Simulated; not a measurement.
## Polymorphs of AlTlS₃

These are results of DFT PBE, scalar-relativistic, plane waves, PAW, not measurements. Settings: cutoff 420 eV, Γ-centred meshes spaced at most about 0.3 Å⁻¹, and about 0.25 Å⁻¹ or finer for metals (2π included), Gaussian smearing. No spin polarisation.

Energies over the elements count from the elements' standard structures at the same level, with no fitted energy shifts.

All energies are static (0 K, no zero-point motion). The comparison covers the computed candidates alone. The k mesh leaves some 4 meV/atom of noise in the energy of each metallic cell. Weakly bound directions are ill-defined at this level, which has no dispersion term (Cm, P3m1, P4mm), and this can change margins and order among such cells. These runs have no spin–orbit coupling, which can matter for Tl. Kohn–Sham gaps at this level usually fall short of measured ones. The missing spin–orbit coupling can work the other way here. The zero gap of R-3m, Pm-3m at 21.6 Å³/atom, P4mm, P6_3/mmc, Pm-3m at 27.4 Å³/atom may come from the functional, which often closes small gaps. The reference form of S is held partly by dispersion forces, which this level lacks.

Invented guesses were relaxed alike, and ends that match in structure were merged. ΔE counts from the first row. Coordination counts S atoms around Al and Tl (those within 1.25 times the shortest such distance or 1.15 times the sum of covalent radii; a plus sign parts nearer from farther groups; the shortest distance is added where it is long for a bond). The ends were matched against large subsets of the Crystallography Open Database and the Materials Project, so a missing match doesn't prove that a structure is unreported.

| # | reached from | type and space group | atoms | Å³/atom | coordination | ΔE (meV/atom) | gap on mesh (eV) | in databases |
| --- | --- | --- | --- | --- | --- | --- | --- | --- |
| 1 | a relaxed cell, shaken at random and relaxed again | Cm (No. 8) | 5 | 24.3 | Al 6, Tl 4 | 0 | 1.19 | no match |
| 2 | Mg3BiSb type (P3m1) | P3m1 (No. 156) | 5 | 24.1 | Al 3+3, Tl 3+3 | 53 | 0.42 | no match |
| 3 | random cell | R-3m (No. 166) | 5 | 21.6 | Al 6, Tl 12 from 3.3 Å | 265 | 0.00 | no match |
| 4 | MnTlCl3 type (Pm-3m) | cubic perovskite, Pm-3m (No. 221) | 5 | 21.6 | Al 6, Tl 12 from 3.4 Å | 266 | 0.00 | no match |
| 5 | TlZnF3 type (P4mm) | P4mm (No. 99) | 5 | 27.4 | Al 4, Tl 1+4 | 527 | 0.00 | no match |
| 6 | CsMnI3 type (P6_3/mmc) | P6_3/mmc (No. 194) | 10 | 28.3 | Al 6 from 2.7 Å, Tl 6 from 3.3 Å | 724 | 0.00 | no match |
| 7 | RbCaBr3 type (Pm-3m) | cubic perovskite, Pm-3m (No. 221) | 5 | 27.4 | Al 12 from 3.6 Å, Tl 6 | 1234 | 0.00 | no match |

The lowest: Space group Cm (No. 8), monoclinic, a = 6.488 Å, b = 3.742 Å, c = 10.250 Å, β = 102.5°. Around Al lie 3 S at 2.42 Å and 3 S at 2.57–2.58 Å; Tl has 4 S at 2.51–2.56 Å; S on its first site has 1 Tl at 2.51 Å and 3 Al at 2.57–2.58 Å; around S on its second site lie 3 Al at 2.42 Å; around S on its third site lie 3 Tl at 2.56 Å. Its energy over the elements is −0.496 eV/atom. It lies below the elements, which doesn't yet make it stable against other compounds or structures. An observed structure of this formula, if there is one, may be missing.

Space group Cm (No. 8). a = 6.488 Å, b = 3.742 Å, c = 10.250 Å, α = 90.00°, β = 102.54°, γ = 90.00°
```
atom  site  symmetry       x       y       z
  Al    2a         m  0.3331  0.0000  0.8102
  Tl    2a         m  0.8021  0.0000  0.2010
   S    2a         m  0.2155  0.5000  0.9506
   S    2a         m  0.9624  0.0000  0.7010
   S    2a         m  0.6820  0.5000  0.3373
```

The second: Space group P3m1 (No. 156), trigonal, a = 3.714 Å, c = 10.097 Å. Around Al lie 3 S at 2.39 Å and 3 S at 2.65 Å; Tl is surrounded by 3 S at 2.57 Å and 3 S at 2.91 Å; S on its first site has 3 Al at 2.65 Å and 3 Tl at 2.91 Å; around S on its second site lie 3 Al at 2.39 Å; 1 more site not described. Counting S atoms around Al and Tl, the first has Al 6, Tl 4 and the second has Al 3+3, Tl 3+3. Shaken at random and relaxed again, row 2 falls into row 1, 53 meV/atom lower, so it is a saddle point or a shallow minimum. Cells without such a test can be saddle points.

```
Al Tl S
1.0
     3.71354    0.00000    0.00000
    -1.85677    3.21602    0.00000
     0.00000    0.00000   10.09656
Al Tl S
1 1 3
Direct
  0.00000 0.00000 0.17814
  0.66667 0.33333 0.82792
  0.33333 0.66667 0.02346
  0.66667 0.33333 0.28249
  0.00000 0.00000 0.68799
```

Some structure types and database cells were kept out of the candidates from the start, so a known form may be missing.
